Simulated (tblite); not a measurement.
# GaP at GFN2-xTB (tblite): moving one setting at a time

Which settings matter? One reference run, then one change at a time; some changes are unwise on purpose.

Program: tblite 0.8.0. Level of theory: GFN2-xTB (tblite), atoms fixed, no spin polarisation. These are calculated values, not measurements.

### Step 1. Starting point

Symmetry: F-43m, No. 216, cubic system. The conventional cell has a = 5.451 Å, b = 5.451 Å, c = 5.451 Å, α = 90.00°, β = 90.00°, γ = 90.00°. Ga (site symmetry -43m) is surrounded by 4 P at 2.36 Å. P (site symmetry -43m) has 4 Ga at 2.36 Å as nearest neighbours.

Structure file:

```cif
data_structure
_symmetry_space_group_name_H-M 'P 1'
_symmetry_Int_Tables_number 1
_cell_length_a 3.8543
_cell_length_b 3.8543
_cell_length_c 3.8543
_cell_angle_alpha 60.000
_cell_angle_beta 60.000
_cell_angle_gamma 60.000
_cell_volume 40.49
loop_
_atom_site_label
_atom_site_type_symbol
_atom_site_fract_x
_atom_site_fract_y
_atom_site_fract_z
_atom_site_occupancy
Ga1 Ga 0.00000 0.00000 0.00000 1
P1 P 0.25000 0.25000 0.25000 1
```

The structure type (zincblende) is imposed and need not be the compound's stable one.

### Step 2. The reference run

run.py reads:

```python
import json
from ase import Atoms
from ase.build import make_supercell
from ase.units import Bohr, GPa, Hartree
from tblite.interface import Calculator

atoms = Atoms(['Ga', 'P'],
              cell=[[0.0, 2.7253993, 2.7253993], [2.7253993, 0.0, 2.7253993], [2.7253993, 2.7253993, 0.0]],
              scaled_positions=[[0.0, 0.0, 0.0], [0.25, 0.25, 0.25]],
              pbc=True)
cluster = make_supercell(atoms, [[-2, 2, 2], [-2, -2, 2], [2, -2, 2]])
calc = Calculator('GFN2-xTB', cluster.numbers, cluster.positions / Bohr, lattice=cluster.cell[:] / Bohr, periodic=cluster.pbc)
calc.set('temperature', 0.02 / Hartree)
calc.set('max-iter', 150)
res = calc.singlepoint()
levels = res.get('orbital-energies') * Hartree
nv = round(res.get('orbital-occupations').sum() / 2)
cells = len(cluster) // len(atoms)
out = {'energy_per_cell': res.get('energy') * Hartree / cells, 'homo': levels[nv - 1], 'lumo': levels[nv],
       'stress': (-res.get('virial') * Hartree / cluster.get_volume() / GPa).tolist(), 'charges': res.get('charges')[:len(atoms)].tolist(), 'electrons': 2 * nv / cells}
json.dump(out, open('results.json', 'w'))
for key, value in out.items():
    print(key, value)
```

The run is started by

```
$ python run.py
```

What it wrote:

```text
------------------------------------------------------------
  cycle        total energy    energy error   density error
------------------------------------------------------------
      1     -117.2220463178  -1.1781553E+02   2.4339495E-01
      2     -120.5527588486  -3.3307125E+00   1.1122561E-01
      3     -120.7251478089  -1.7238896E-01   5.5141829E-02
      4     -120.7371535266  -1.2005718E-02   2.7116855E-02
      5     -120.7465561062  -9.4025796E-03   7.7713175E-03
      6     -120.7527130603  -6.1569541E-03   2.0990888E-03
      7     -120.7530696478  -3.5658744E-04   9.3014926E-04
      8     -120.7530280496   4.1598102E-05   9.3583094E-04
      9     -120.7531323878  -1.0433814E-04   1.9991572E-04
     10     -120.7531360174  -3.6295772E-06   7.4114105E-05
     11     -120.7531365051  -4.8774018E-07   2.5811178E-05
     12     -120.7531365820  -7.6851776E-08   1.3995477E-06
------------------------------------------------------------

 total:                                   4.723 sec
energy_per_cell -102.68313166202157
homo -9.068649296972229
lumo -5.961069978212388
stress [[8.389588427602023, -2.5035161228074445e-07, 2.5035157957432807e-07], [-2.5035161184954094e-07, 8.389588427601284, 2.503515427293452e-07], [2.5035157949104345e-07, 2.5035154265456e-07, 8.389588427601556]]
charges [0.17188086727777985, -0.17187832495536426]
electrons 8.0
```

Run time: 5.2 s. Hardware: 1 thread of Arm Neoverse V2, shared host; peak memory 0.14 GiB.

Gap 3.11 eV; pressure 8.4 GPa. The 64 atoms of the cluster fold only a few k-points onto the zone centre, so gap and energy may not be converged in the cluster's size.

### Step 3. Change: mixer-damping = 0.7

Edit run.py of step 2 so:

```diff
@@ -14,2 +14,3 @@
 calc.set('max-iter', 150)
+calc.set('mixer-damping', 0.7)
 res = calc.singlepoint()
```

The run is started by

```
$ python run.py
```

What it wrote:

```text
------------------------------------------------------------
  cycle        total energy    energy error   density error
------------------------------------------------------------
      1     -117.2220463178  -1.1781553E+02   2.4339495E-01
      2     -116.0189471184   1.2030992E+00   2.1797893E-01
      3     -120.2816191273  -4.2626720E+00   6.3480712E-02
      4     -120.6769275954  -3.9530847E-01   2.9536102E-02
      5     -120.7521830796  -7.5255484E-02   2.8708902E-03
      6     -120.7530643761  -8.8129651E-04   2.7041820E-03
      7     -120.7531353612  -7.0985180E-05   2.2510761E-04
      8     -120.7531355096  -1.4837839E-07   1.1353577E-04
      9     -120.7531362974  -7.8774680E-07   4.9254381E-05
     10     -120.7531365811  -2.8373395E-07   4.7575011E-06
------------------------------------------------------------

 total:                                   4.561 sec
energy_per_cell -102.68313166129984
homo -9.068626987037462
lumo -5.961044895548984
stress [[8.389685605732462, -2.4841621464857464e-07, 2.484160737242534e-07], [-2.484162143749766e-07, 8.38968560573239, 2.4841615638656e-07], [2.4841607369901213e-07, 2.484161562313026e-07, 8.389685605732456]]
charges [0.17188028361831154, -0.17187819991334988]
electrons 8.0
```

Run time: 5.1 s. Hardware: 1 thread of Arm Neoverse V2, shared host; peak memory 0.14 GiB.

Against the reference run the gap moves by 0.00 eV and the energy by 0.0 meV/atom.

### Step 4. Change: accuracy = 0.01

Edit run.py of step 3 so:

```diff
@@ -14,3 +14,3 @@
 calc.set('max-iter', 150)
-calc.set('mixer-damping', 0.7)
+calc.set('accuracy', 0.01)
 res = calc.singlepoint()
```

The run is started by

```
$ python run.py
```

What it wrote:

```text
------------------------------------------------------------
  cycle        total energy    energy error   density error
------------------------------------------------------------
      1     -117.2220463178  -1.1781553E+02   2.4339495E-01
      2     -120.5527588486  -3.3307125E+00   1.1122561E-01
      3     -120.7251478089  -1.7238896E-01   5.5141829E-02
      4     -120.7371535266  -1.2005718E-02   2.7116855E-02
      5     -120.7465561062  -9.4025796E-03   7.7713175E-03
      6     -120.7527130603  -6.1569541E-03   2.0990888E-03
      7     -120.7530696478  -3.5658744E-04   9.3014926E-04
      8     -120.7530280496   4.1598102E-05   9.3583094E-04
      9     -120.7531323878  -1.0433814E-04   1.9991572E-04
     10     -120.7531360174  -3.6295772E-06   7.4114105E-05
     11     -120.7531365051  -4.8774018E-07   2.5811178E-05
     12     -120.7531365820  -7.6851776E-08   1.3995477E-06
     13     -120.7531365809   1.0479795E-09   3.2410065E-06
     14     -120.7531365812  -2.4503777E-10   2.9293986E-06
     15     -120.7531365820  -8.5164231E-10   3.4605244E-07
     16     -120.7531365820  -6.5796257E-12   1.8257188E-07
------------------------------------------------------------

 total:                                   5.069 sec
energy_per_cell -102.68313166206853
homo -9.068652273902632
lumo -5.961073156772186
stress [[8.389536747529128, -2.528209180701246e-07, 2.5282074132499346e-07], [-2.5282091763199823e-07, 8.389536747529238, 2.5282074756385746e-07], [2.528207412987101e-07, 2.5282074732680407e-07, 8.389536747529167]]
charges [0.17188313433626357, -0.17188066401328397]
electrons 8.0
```

Wall time 5.6 s (1 thread of Arm Neoverse V2, shared host); peak memory 0.14 GiB.

Against the reference run the gap moves by 0.00 eV and the energy by 0.0 meV/atom.

### Step 5. Change: temperature = 0.3

Edit run.py of step 4 so:

```diff
@@ -12,5 +12,4 @@
 calc = Calculator('GFN2-xTB', cluster.numbers, cluster.positions / Bohr, lattice=cluster.cell[:] / Bohr, periodic=cluster.pbc)
-calc.set('temperature', 0.02 / Hartree)
+calc.set('temperature', 0.3 / Hartree)
 calc.set('max-iter', 150)
-calc.set('accuracy', 0.01)
 res = calc.singlepoint()
```

The run is started by

```
$ python run.py
```

What it wrote:

```text
------------------------------------------------------------
  cycle        total energy    energy error   density error
------------------------------------------------------------
      1     -117.2254152559  -1.1781890E+02   2.4328794E-01
      2     -120.5545785609  -3.3291633E+00   1.1126021E-01
      3     -120.7272764897  -1.7269793E-01   5.5187245E-02
      4     -120.7392401094  -1.1963620E-02   2.7170427E-02
      5     -120.7487221896  -9.4820802E-03   7.7895805E-03
      6     -120.7549226699  -6.2004803E-03   2.0627523E-03
      7     -120.7552692017  -3.4653176E-04   8.9577992E-04
      8     -120.7552186264   5.0575249E-05   9.4130086E-04
      9     -120.7553241896  -1.0556321E-04   2.0084532E-04
     10     -120.7553278355  -3.6458970E-06   7.5367392E-05
     11     -120.7553283395  -5.0401712E-07   2.6143991E-05
     12     -120.7553284184  -7.8862442E-08   1.3616594E-06
------------------------------------------------------------

 total:                                   4.756 sec
energy_per_cell -102.68499550287754
homo -9.06736214475036
lumo -5.959138382449371
stress [[8.445763822568756, -2.6028493995193556e-07, 2.602849574481087e-07], [-2.6028493953636897e-07, 8.445763822568729, 2.602849102272758e-07], [2.602849572845431e-07, 2.602849102125691e-07, 8.44576382256866]]
charges [0.17208525245787187, -0.17208266612693845]
electrons 8.0
```

Wall time 5.2 s (1 thread of Arm Neoverse V2, shared host); peak memory 0.14 GiB.

Against the reference run the gap moves by 0.00 eV and the energy by -0.9 meV/atom.

### Step 6. Change: charge = 2.0

Edit run.py of step 5 so:

```diff
@@ -11,4 +11,4 @@
 cluster = make_supercell(atoms, [[-2, 2, 2], [-2, -2, 2], [2, -2, 2]])
-calc = Calculator('GFN2-xTB', cluster.numbers, cluster.positions / Bohr, lattice=cluster.cell[:] / Bohr, periodic=cluster.pbc)
-calc.set('temperature', 0.3 / Hartree)
+calc = Calculator('GFN2-xTB', cluster.numbers, cluster.positions / Bohr, lattice=cluster.cell[:] / Bohr, charge=2.0, periodic=cluster.pbc)
+calc.set('temperature', 0.02 / Hartree)
 calc.set('max-iter', 150)
```

The run is started by

```
$ python run.py
```

What it wrote:

```text
------------------------------------------------------------
  cycle        total energy    energy error   density error
------------------------------------------------------------
      1     -115.8848994940  -1.1647838E+02   2.4241223E-01
      2     -119.7753811133  -3.8904816E+00   1.1189550E-01
      3     -120.0199700046  -2.4458889E-01   5.6089769E-02
      4     -120.0286431696  -8.6731650E-03   2.6037518E-02
      5     -120.0392484902  -1.0605321E-02   7.4587574E-03
      6     -120.0452706140  -6.0221237E-03   1.8307317E-03
      7     -120.0456048221  -3.3420819E-04   4.1571291E-04
      8     -120.0455614073   4.3414814E-05   5.7634505E-04
      9     -120.0456045939  -4.3186572E-05   1.2573631E-04
     10     -120.0456061033  -1.5093461E-06   5.6390735E-05
     11     -120.0456064571  -3.5380144E-07   8.2024342E-06
------------------------------------------------------------

 total:                                   4.688 sec
energy_per_cell -102.08147930725613
homo -10.261483825759354
lumo -10.261483825759349
stress [[7.461288060096258, -1.0005159766089675e-07, 1.0005160230365504e-07], [-1.0005159737041466e-07, 7.4612880600961375, 1.0005157341945455e-07], [1.0005160233590162e-07, 1.0005157332953814e-07, 7.4612880600961615]]
charges [0.19415494443081677, -0.1316522991205724]
electrons 7.9375
```

It took 5.2 s on 1 thread of Arm Neoverse V2, shared host; peak memory 0.14 GiB.

A charged periodic cell is another system, so nothing is compared.

### Step 7. Change: cluster = 1x1x1

Edit run.py of step 6 so:

```diff
@@ -10,4 +10,4 @@
               pbc=True)
-cluster = make_supercell(atoms, [[-2, 2, 2], [-2, -2, 2], [2, -2, 2]])
-calc = Calculator('GFN2-xTB', cluster.numbers, cluster.positions / Bohr, lattice=cluster.cell[:] / Bohr, charge=2.0, periodic=cluster.pbc)
+cluster = make_supercell(atoms, [[-1, 1, 1], [-1, -1, 1], [1, -1, 1]])
+calc = Calculator('GFN2-xTB', cluster.numbers, cluster.positions / Bohr, lattice=cluster.cell[:] / Bohr, periodic=cluster.pbc)
 calc.set('temperature', 0.02 / Hartree)
```

The run is started by

```
$ python run.py
```

What it wrote:

```text
------------------------------------------------------------
  cycle        total energy    energy error   density error
------------------------------------------------------------
      1     -14.33458810282  -1.4408773E+01   2.7344474E-01
      2     -14.89147730581  -5.5688920E-01   7.0236989E-02
      3     -14.89624466076  -4.7673550E-03   3.2938172E-02
      4     -14.89648154617  -2.3688541E-04   1.1148325E-02
      5     -14.89651379584  -3.2249666E-05   1.0344881E-03
      6     -14.89651797940  -4.1835615E-06   2.2728275E-04
      7     -14.89651827943  -3.0003229E-07   1.5589557E-04
      8     -14.89651832282  -4.3388777E-08   6.8088809E-05
      9     -14.89651835693  -3.4107060E-08   1.5591149E-05
------------------------------------------------------------

 total:                                   0.539 sec
energy_per_cell -101.33872785734724
homo -8.29825866913691
lumo -5.30145745267122
stress [[6.101228891626238, -6.8751042548693735e-06, 6.875104291490289e-06], [-6.875104254852198e-06, 6.101228891625433, 6.875104116203578e-06], [6.875104291496851e-06, 6.875104116215051e-06, 6.101228891625842]]
charges [0.34232811310803096, -0.3423249485308527]
electrons 8.0
```

Wall time 1 s (1 thread of Arm Neoverse V2, shared host); peak memory 0.091 GiB.

Against the reference run the gap moves by -0.11 eV and the energy by +672.2 meV/atom. One cell at the zone centre alone can't describe the crystal.

### Step 8. Results

| change | ends | gap (eV) | energy (meV/atom) | pressure (GPa) | time |
| --- | --- | --- | --- | --- | --- |
| none | converged | 3.11 | 0 | 8.4 | 5.2 s |
| mixer-damping = 0.7 | converged | 0.00 | 0.0 | 0.0 | 5.1 s |
| accuracy = 0.01 | converged | 0.00 | 0.0 | 0.0 | 5.6 s |
| temperature = 0.3 | converged | 0.00 | -0.9 | +0.1 | 5.2 s |
| charge = 2.0 | converged | – | – | – | 5.2 s |
| cluster = 1x1x1 | converged | -0.11 | +672.2 | -2.3 | 1 s |

The first row holds values, the others changes from it. Keys are the program's: temperature in eV (tblite) or K (CP2K), cutoffs in Ry, CUTOFP in Å. Among the numerical settings, cluster = 1x1x1 moves the energy most (+672.2 meV/atom). The changed runs test settings; they are no properties of the crystal.
